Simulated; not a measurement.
All numbers below come from DFT PBE, scalar-relativistic, plane waves, PAW. All cells share a 420 eV cutoff and Γ-centred k meshes spaced about 0.3 Å⁻¹ or finer (0.25 for metals, 2π included). No spin polarisation.

This relaxed Zr₂Zn₂N cell comes from a structure search over trial cells.

```
CELL_PARAMETERS angstrom
3.26320 0.00000 0.00000
-1.63160 2.82601 0.00000
0.00000 0.00000 8.88676
ATOMIC_POSITIONS crystal
Zr 0.33333 0.66667 0.14124
Zr 0.66667 0.33333 0.85876
Zn 0.33333 0.66667 0.60708
Zn 0.66667 0.33333 0.39292
N 0.00000 0.00000 0.00000
```

Problem. Does it survive phonon and random-displacement tests?

Solution. As far as tested, yes. The phonons on a 3×3×1 q mesh of the computed 5-atom cell show no imaginary mode. (Phonon run: 12×12×4 k mesh, Gaussian smearing of 0.10 eV.) After random moves of the atoms it relaxes back. The optical modes at Γ run from 99 to 514 cm⁻¹, and the highest mode on the mesh lies at 518 cm⁻¹. Zr is surrounded by 3 N at 2.26 Å, 3 Zn at 2.92 Å and 9 Zr at 3.14–3.26 Å; Zn is surrounded by 3 Zn at 2.68 Å, 3 Zr at 2.92 Å and 6 Zn at 3.26 Å; N has 6 Zr at 2.26 Å.

Phonons of metals hang on the k mesh and the smearing.

Wall-clock times, where recorded: PBE cell relaxation (5 atoms), 35 s on one thread; PBE phonon run, 4 min on 3 threads. They ran on Intel Xeon 6975P-C (Granite Rapids). The times give a sense of scale, and aren't a controlled comparison. The hosts were shared, so the times are rough. The program was a development build.
